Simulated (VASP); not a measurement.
Input of a VASP 6.6.1 run:

The input INCAR:

```
  PREC = Accurate
  ENCUT = 500
  EDIFF = 1E-6
  ISMEAR = 0
  SIGMA = 0.01
  LREAL = False
  LASPH = True
  NELM = 120
  ALGO = Normal
  ISIF = 2
  LWAVE = False
  LCHARG = False
  GGA = PE
  NBANDS = 17
  GGA_COMPAT = False
```

Contents of KPOINTS:

```
Automatic mesh
0
Gamma
  10 10 10
```

Contents of POSCAR:

```
SnTe
1.0
    0.0000000000      3.2054462623      3.2054462623
    3.2054462623      0.0000000000      3.2054462623
    3.2054462623      3.2054462623      0.0000000000
Sn Te
1 1
Direct
    0.0000000000      0.0000000000      0.0000000000
    0.5000000000      0.5000000000      0.5000000000
```

Potentials or basis: VASP PAW PBE potentials, release 64 (Sn_d, Te).

The run is started by

```console
$ cat potpaw_PBE.64/Sn_d/POTCAR potpaw_PBE.64/Te/POTCAR > POTCAR
$ mpirun -np 1 vasp_std > vasp.out
```

Q: What does it give for the pressure?

A: -0.1 GPa.

Q: Estimate the band gap on the k mesh.

A: 0.05 eV.

Caveat: semilocal functionals underestimate gaps, and a narrow one can read as zero; spin-orbit coupling is left out, which moves the levels of the heavy elements.

**The experiment to reproduce.**

From a printed reference work, textbook, for a bulk crystal of SnTe at 300 K: band gap 0.18 eV (direct).

Against the measured gap of SnTe, 0.18 eV (direct; 300 K; a printed reference work, textbook), the calculated 0.05 eV is off by -0.13 eV. Spin-orbit coupling on Sn, Te is left out. The value is that of PBE on a finite k mesh, which can miss the band edges, without temperature or zero-point motion. Semilocal functionals fall short of measured gaps as a rule.

Run time: the PBE single point behind this (2 atoms in its input) took 41 s on one MPI rank of Intel Xeon (Emerald Rapids). The host was shared with other jobs.
